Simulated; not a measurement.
Input

```yaml
crystal:
  lattice:
    - [2.8281608939, 0.0, 0.0]
    - [-1.4140804469, 2.4492591802, 0.0]
    - [0.0, 0.0, 4.2785274754]
  atoms:
    - { symbol: Mn, position: [0.3333333333, 0.6666666667, 0.25], spin: 3.709 }
    - { symbol: Mn, position: [0.6666666667, 0.3333333333, 0.75], spin: -3.709 }
hamiltonian:
  xc: r2scan
  pseudopotentials:
    kind: paw
    paw:
      Mn: "pseudopotentials/Mn.paw"
basis:
  ecutwfc: 500
  fft_grid_basis: typed
kpoints:
  mp_grid: { grid: [21, 21, 12], shift: [0, 0, 0] }
magnetization:
  spin_polarized: true
scf:
  occupations: { method: fermi_dirac, width: 0.05 }
output:
  write_density: true
  write_potential: true
  elf: true
  volumetric_format: npy
```

Terminal output

```
Engine: dft, x86_64-unknown-linux-gnu
Pseudopotentials: kind: paw
Pseudopotential: Mn, paw, valence charge 15, recommended cutoff 500 eV (meta_gga) 
Functional definition: r2SCAN
  parameter k0 = 0.174
  parameter k1 = 0.065
  parameter a1 = 4.9479
  exchange = r2scan_x(k0 = k0, k1 = k1, a1 = a1)
  correlation = r2scan_c
Crystal: 2 atoms, lattice volume = 29.637 Å³
Basis set: ecut = 500 eV, 735 PW (Γ), exchange–correlation on 96×96×128 points (64 copies of the dense FFT grid, shifted against one another)
Bands: 23, of which v1, the nominal top of the filled ones, is band 15 counted from 1 (14 counted from 0)
Symmetry: 12 space group operations
Space group: P-6m2 (ITA 187), of the structure as read, at distance tolerance 3.1e-5 Å
Magnetic group: BNS 194.267 (UNI 1497), of the structure as read, at distance tolerance 3.1e-5 Å
k-points: 336 of 5292 (time reversal used)
Non-local potential: Mn, projectors of the file, l = 0: 3, l = 1: 2, l = 2: 3, l = 3: 1
PAW form: soft (Blöchl's): semilocal exchange-correlation on the pseudo side does not see the compensation charge
PAW frozen core: Mn, regenerated for the run's functional (the file was generated under x = pbe(κ = 0.804, μ = 0.2195149727645171), c = pbe(β = 0.06672455060314922))
PAW one-centre angular grid: Mn, 590 points (default); XC on 160 Gauss nodes
Initial density: superposition of atomic densities (chi_scale 0.1, normalization cell)
Starting moments: Σ|m| = 7.418 μB on 2 of 2 sites
Starting magnetic order: antiferromagnet; an inversion exchanges its spin sublattices: spin-degenerate at every k-point
Initial wavefunctions: pseudopotential atomic-orbital guess
Functional: x = r2scan, c = r2scan; τ floored in thin density (d = 2e-4 eV/Å³)
iter 1 solved again at ethr=2.35e-3 eV; its pass at ethr=3.10e-3 eV (dr2=7.06e-1 eV) is discarded
SCF iter   1: F=—  HF=-7807.287984 eV  |F-HF|=—  |Δ(HF+E_count)|=         —  Δρ=3.24e-2 (↑3.24e-2 ↓3.24e-2)  dr2=8.86e-1  dr2_τ=4.58e-3  dr2_m=4.46e-2  M=-0.000 μB ∫|m|=7.332 μB  β_m=0.30  ethr=2.35e-3  ⟨swp⟩=2.0  Hψ=81103  notcnv=0
Mixer restart at iter 1: flushing history
SCF iter   2: F=—  HF=-7807.107014 eV  |F-HF|=—  |Δ(HF+E_count)|=   1.81e-1  Δρ=2.18e-2 (↑2.18e-2 ↓2.18e-2)  dr2=9.80e-2  dr2_τ=4.02e-3  dr2_m=9.81e-2  M=0.000 μB ∫|m|=7.504 μB  β_m=0.30  ethr=2.35e-3  ⟨swp⟩=3.2  Hψ=28033  notcnv=0  defer=8  κ⁻¹=1.0e0(r=1)
SCF iter   3: F=—  HF=-7807.342458 eV  |F-HF|=—  |Δ(HF+E_count)|=         —  Δρ=2.37e-2 (↑2.37e-2 ↓2.37e-2)  dr2=3.71e-2  dr2_τ=2.39e-3  dr2_m=1.33e-1  M=0.000 μB ∫|m|=7.700 μB  β_m=0.30  ethr=3.27e-4  ⟨swp⟩=2.0  Hψ=24526  notcnv=0  defer=1124
Mixer restart at iter 3: flushing history
SCF iter   4: F=—  HF=-7807.477788 eV  |F-HF|=—  |Δ(HF+E_count)|=   1.35e-1  Δρ=1.74e-2 (↑1.74e-2 ↓1.74e-2)  dr2=1.92e-2  dr2_τ=1.46e-3  dr2_m=7.31e-2  M=-0.000 μB ∫|m|=7.727 μB  β_m=0.30  ethr=1.24e-4  ⟨swp⟩=2.5  Hψ=24689  notcnv=0  defer=1124  κ⁻¹=1.0e0(r=1)
SCF iter   5: F=—  HF=-7807.672860 eV  |F-HF|=—  |Δ(HF+E_count)|=   1.95e-1  Δρ=2.22e-3 (↑2.22e-3 ↓2.22e-3)  dr2=2.74e-3  dr2_τ=3.64e-5  dr2_m=6.16e-4  M=0.000 μB ∫|m|=7.799 μB  β_m=0.30  ethr=6.40e-5  ⟨swp⟩=3.0  Hψ=32071  notcnv=0  defer=1124  κ⁻¹=1.0e-3(r=2)
SCF iter   6: F=—  HF=-7807.676681 eV  |F-HF|=—  |Δ(HF+E_count)|=   3.82e-3  Δρ=1.18e-3 (↑1.18e-3 ↓1.18e-3)  dr2=2.53e-4  dr2_τ=7.54e-6  dr2_m=2.85e-4  M=-0.000 μB ∫|m|=7.806 μB  β_m=0.30  ethr=9.13e-6  ⟨swp⟩=2.0  Hψ=24576  notcnv=0  defer=1126  κ⁻¹=7.2e-4(r=3)
SCF iter   7: F=—  HF=-7807.679288 eV  |F-HF|=—  |Δ(HF+E_count)|=   2.61e-3  Δρ=7.60e-4 (↑7.58e-4 ↓7.60e-4)  dr2=7.58e-5  dr2_τ=2.09e-6  dr2_m=1.33e-4  M=0.000 μB ∫|m|=7.816 μB  β_m=0.30  ethr=8.44e-7  ⟨swp⟩=2.0  Hψ=24036  notcnv=0  defer=1126  κ⁻¹=2.1e-4(r=4)
SCF iter   8: F=—  HF=-7807.681283 eV  |F-HF|=—  |Δ(HF+E_count)|=   2.00e-3  Δρ=5.22e-4 (↑4.77e-4 ↓5.22e-4)  dr2=4.50e-5  dr2_τ=1.54e-6  dr2_m=5.61e-5  M=-0.000 μB ∫|m|=7.832 μB  β_m=0.30  ethr=2.53e-7  ⟨swp⟩=2.9  Hψ=31647  notcnv=0  defer=1126  κ⁻¹=5.1e-5(r=5)
SCF iter   9: F=—  HF=-7807.681720 eV  |F-HF|=—  |Δ(HF+E_count)|=   4.37e-4  Δρ=1.92e-4 (↑1.92e-4 ↓1.50e-4)  dr2=1.04e-5  dr2_τ=1.88e-7  dr2_m=5.44e-6  M=0.000 μB ∫|m|=7.839 μB  β_m=0.30  ethr=1.50e-7  ⟨swp⟩=2.1  Hψ=25560  notcnv=0  defer=1126  κ⁻¹=4.9e-5(r=6)
SCF iter  10: F=—  HF=-7807.681795 eV  |F-HF|=—  |Δ(HF+E_count)|=   7.52e-5  Δρ=1.08e-4 (↑1.08e-4 ↓1.06e-4)  dr2=1.09e-6  dr2_τ=6.67e-8  dr2_m=2.67e-6  M=-0.000 μB ∫|m|=7.841 μB  β_m=0.30  ethr=3.48e-8  ⟨swp⟩=2.0  Hψ=21431  notcnv=0  defer=1126  κ⁻¹=7.2e-6(r=7)
SCF iter  11: F=—  HF=-7807.681824 eV  |F-HF|=—  |Δ(HF+E_count)|=   2.92e-5  Δρ=7.30e-5 (↑7.28e-5 ↓7.30e-5)  dr2=3.16e-7  dr2_τ=2.04e-8  dr2_m=1.31e-6  M=-0.000 μB ∫|m|=7.841 μB  β_m=0.30  ethr=3.64e-9  ⟨swp⟩=2.0  Hψ=25121  notcnv=0  defer=1126  κ⁻¹=2.6e-6(r=8)
SCF iter  12: F=—  HF=-7807.681854 eV  |F-HF|=—  |Δ(HF+E_count)|=   2.99e-5  Δρ=1.70e-5 (↑1.70e-5 ↓1.66e-5)  dr2=4.93e-8  dr2_τ=1.60e-9  dr2_m=5.37e-8  M=-0.000 μB ∫|m|=7.844 μB  β_m=0.30  ethr=1.05e-9  ⟨swp⟩=3.0  Hψ=30729  notcnv=0  defer=1126  κ⁻¹=1.2e-7(r=8)
SCF iter  13: F=—  HF=-7807.681855 eV  |F-HF|=—  |Δ(HF+E_count)|=   4.58e-7  Δρ=1.05e-5 (↑1.04e-5 ↓1.05e-5)  dr2=2.45e-8  dr2_τ=7.23e-10  dr2_m=1.77e-8  M=0.000 μB ∫|m|=7.844 μB  β_m=0.30  ethr=1.64e-10  ⟨swp⟩=2.0  Hψ=25073  notcnv=0  defer=1126  κ⁻¹=3.2e-6(r=8)
SCF iter  14: F=-7807.681855 eV  HF=-7807.681855 eV  |F-HF|=4.27e-9  |Δ(HF+E_count)|=   3.31e-7  Δρ=4.21e-6 (↑4.21e-6 ↓3.50e-6)  dr2=1.12e-8  dr2_τ=4.64e-11  dr2_m=9.31e-10  M=-0.000 μB ∫|m|=7.844 μB  ethr=8.18e-11  ⟨swp⟩=6.1  Hψ=56173  notcnv=0
SCF 1 converged in 14 iterations: F = -7807.681855 eV  dr2 = 1.12e-8
this state was not tested for a lower state beside it, because the mixer in use, unlike msr1, does not test its closes by its own steps (another_mixer; see scf.mixing.algorithm and scf.lower_state_search)
SCF converged after 14 iterations
Magnetization: -0.0000 μB (15.0000 up, 15.0000 down)
Absolute magnetization: 7.8440 μB (∫|ρ↑−ρ↓|, with the PAW one-centre terms)
Spin contamination: 3.6905 ħ² per cell (⟨S²⟩ above its minimum at these occupations)
Per-site moments (μB) at R_I (Å): [(3.708888785458411, 1.1101243362180155), (-3.708890220905169, 1.1101243362180155)]
Free energy (F): -7807.681855 eV
Harris-Foulkes:  -7807.681855 eV  (|F-HF|=4.27e-9)
Internal energy: -7807.672669 eV  (E = F + TS)
E sigma→0 (E₀):  -7807.677262 eV
Entropy (-TS):   -0.009186 eV (-4.593 meV/atom)
Fermi energy:    14.888510 eV
--- Per-component energies (eV) ---
  E_band       = -527.789002
  E_kinetic    = 600.677922
  E_local      = -3817.739850  (includes V_loc(G=0)·N_el)
  E_nonlocal   = 495.549564
  E_hartree    = 1563.574515
  E_xc         = -216.920540
  E_vxc        = -319.508571  (∫ρ·V_xc dr)
  E_paw        = -2625.539682  (= ΣΔE_a)
  E_vpaw       = -636.017965  (= ΣTr[D̂ρ^β])
  E_aug_tail   = -0.000009  (compensation charges beyond the density's cutoff)
  E_vtau       = 22.108955  (kinetic-family band-sum trace: ∫τ·v_τ [+ j·A + Jᵃ·Aᵃ] dr)
  E_ewald      = -3806.708503
  E_core_change = -0.566086  (= ΣΔE_core)
  E_smearing   = -0.009186  (= −TS)
  E_closure    = -0.000000  (closes the sum)
  Σ components = -7807.681855   (vs F -7807.681855, Δ=0.00e0)
--- Band table (eV; the first three rows and the last of 672) ---
  k-point 0 ↑: bands = ["-70.1350", "-64.9978", "-37.5663", "-37.5369", "-37.5369", "-32.6050", "-32.3165", "-32.3165", "6.2905", "9.9857", "11.5536", "11.5536", "12.3745", "12.3745", "14.4869", "14.7542", "16.2488", "16.2488", "17.1967", "17.1967", "21.8094", "31.9610", "33.9053"]
  k-point 1 ↑: bands = ["-70.1350", "-64.9979", "-37.5660", "-37.5369", "-37.5369", "-32.6055", "-32.3165", "-32.3165", "6.3565", "9.9761", "11.5498", "11.5498", "12.3720", "12.3720", "13.9337", "15.1083", "16.2589", "16.2589", "17.1975", "17.1975", "22.1092", "31.9363", "33.9533"]
  k-point 2 ↑: bands = ["-70.1350", "-64.9979", "-37.5653", "-37.5368", "-37.5368", "-32.6069", "-32.3165", "-32.3165", "6.5523", "9.9366", "11.5401", "11.5401", "12.3648", "12.3648", "13.1540", "15.3752", "16.2884", "16.2884", "17.1981", "17.1981", "22.9345", "31.8703", "34.0908"]
  k-point 335 ↓: bands = ["-70.1138", "-64.9736", "-37.6410", "-37.6404", "-37.5420", "-32.5806", "-32.4429", "-32.4361", "10.9798", "11.0077", "11.0405", "11.2808", "11.4799", "13.8867", "14.8252", "15.1906", "15.7622", "17.3288", "18.6748", "20.7135", "20.7649", "21.9527", "22.5670"]
```

Command:

```sh
dft run input.yaml --threads 1 --pin off --max-ram 3584MiB --backend cpu --events-out ev --progress --plain --runs-dir out
```

On 1 thread of Intel(R) Xeon(R) Platinum 8259CL CPU @ 2.50GHz (Skylake/Cascade Lake) (shared host) this took about 200 s of wall time and 190 s of CPU time.
